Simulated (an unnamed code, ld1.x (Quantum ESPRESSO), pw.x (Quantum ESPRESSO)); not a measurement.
# Equation-of-state test of one TM potential (radium)

| Property | Result |
| --- | --- |
| Element | Ra (Z = 88) |
| Generator | ld1.x (Quantum ESPRESSO) 7.5 |
| Type | norm-conserving Troullier–Martins (Kleinman–Bylander form) |
| Functional | PBE |
| Relativity | scalar-relativistic |
| Frozen core | [Rn] |
| Valence charge | 2 |
| Reference configuration | 6d0 7s1.5 7p0.5 |
| Partial waves | 7p (bound): rc 4.54 bohr; 6d (bound, empty): rc 4.54 bohr; 7s (bound): rc 3.56 bohr |
| Local potential | the s channel |
| Core correction | none |

Crystal test: bcc Ra in pw.x 7.5, no spin, 9³ k-points, Fermi–Dirac smearing 0.01 Ry, cutoffs 35/140 Ry. The reference is all-electron LAPW (unnamed code) with the same functional, mesh and smearing; V0 and B0 come from Birch–Murnaghan fits to the pressures at five volumes. Errors are pseudo minus all-electron; Δ is the rms difference of the E(V) curves that follow from these fits, minima aligned, over ±6 % about the mean V0. Mesh and smearing are coarse, so the numbers serve the comparison and aren't converged zero-temperature values; the lattice is a test structure that the element need not adopt.

```csv
V (Å³/atom),P all-electron (GPa),P pseudo (GPa)
64.820,0.81,0.51
66.526,0.56,0.32
68.232,0.34,0.14
69.938,0.13,-0.02
71.644,-0.05,-0.17
```

All-electron: a0 = 5.221 Å (V0 = 71.15 Å³/atom), B0 = 7.5 GPa.

Pseudopotential: mean pressure error (GPa): -0.20; a0 (Å): 5.186; a0 error (%): -0.67; B0 error (%): -15.5; Δ (meV/atom): 2.3. The largest radius (4.54 bohr) exceeds half the bond length (4.21 bohr), so the spheres overlap, which is one possible source of error among others. This is a poor potential for the solid.

Problem. At the middle volume, how do free energy and pressure move when the wave cutoff is lowered (ecutrho kept at four times it)?

Solution.

| cutoff (Ry) | shift of F (meV/atom) | shift of P (GPa) |
| --- | --- | --- |
| 16 | +1.0 | -0.00 |
| 21 | +0.3 | -0.00 |
| 28 | +0.1 | -0.00 |

Input at the middle volume:

```
&control
  calculation='scf', prefix='x', pseudo_dir='./', outdir='./tmp', tstress=.true., disk_io='none'
/
&system
  ibrav=0, nat=1, ntyp=1, ecutwfc=35, ecutrho=140, nbnd=8,
  occupations='smearing', smearing='fd', degauss=0.01
/
&electrons
  conv_thr=1e-09, mixing_beta=0.4, electron_maxstep=70
/
ATOMIC_SPECIES
Ra 1.0 Ra.UPF
CELL_PARAMETERS angstrom
  -2.57420247 2.57420247 2.57420247
  2.57420247 -2.57420247 2.57420247
  2.57420247 2.57420247 -2.57420247
ATOMIC_POSITIONS crystal
Ra 0.0000 0.0000 0.0000
K_POINTS automatic
9 9 9 0 0 0
```

```bash
pw.x < Ra.scf.in > Ra.scf.out
```

Lines of the output:

```
Message from routine setup:
     using ibrav=0 with symmetry is DISCOURAGED, use correct ibrav instead
     lattice parameter (alat)  =       8.4256  a.u.
     unit-cell volume          =     460.4524 (a.u.)^3
     number of electrons       =         2.00
     number of Kohn-Sham states=            8
     kinetic-energy cutoff     =      35.0000  Ry
     charge density cutoff     =     140.0000  Ry
     scf convergence threshold =      1.0E-09
     Exchange-correlation= PBE
     number of k points=    35  Fermi-Dirac smearing, width (Ry)=  0.0100
     iteration #  1     ecut=    35.00 Ry     beta= 0.40
     total energy              =      -1.21005245 Ry
     estimated scf accuracy    <       0.00030938 Ry
     iteration #  2     ecut=    35.00 Ry     beta= 0.40
     total energy              =      -1.21064051 Ry
     estimated scf accuracy    <       0.00014166 Ry
     iteration #  3     ecut=    35.00 Ry     beta= 0.40
     total energy              =      -1.21071026 Ry
     estimated scf accuracy    <       0.00000068 Ry
     iteration #  4     ecut=    35.00 Ry     beta= 0.40
     total energy              =      -1.21071054 Ry
     estimated scf accuracy    <       0.00000021 Ry
     iteration #  5     ecut=    35.00 Ry     beta= 0.40
     total energy              =      -1.21071075 Ry
     estimated scf accuracy    <          3.8E-09 Ry
     iteration #  6     ecut=    35.00 Ry     beta= 0.40
     total energy              =      -1.21071076 Ry
     estimated scf accuracy    <          2.4E-09 Ry
     iteration #  7     ecut=    35.00 Ry     beta= 0.40
     the Fermi energy is     1.6510 ev
!    total energy              =      -1.21071076 Ry
     estimated scf accuracy    <          2.2E-11 Ry
     smearing contrib. (-TS)   =      -0.00526545 Ry
     The total energy is F=E-TS. E is the sum of the following terms:
     one-electron contribution =       0.90560553 Ry
     hartree contribution      =       0.00328755 Ry
     xc contribution           =      -0.61810840 Ry
     ewald contribution        =      -1.49622999 Ry
     convergence has been achieved in   7 iterations
          total   stress  (Ry/bohr**3)                   (kbar)     P=        1.42
     Message from routine punch:
     Nothing written, as per user request (disk_io='none')
```

The run at the middle volume (35 k-points, 7 iterations) took about 2.9 s on one core of a shared host (Neoverse-V2, 96 threads, 742 GiB, load 54).
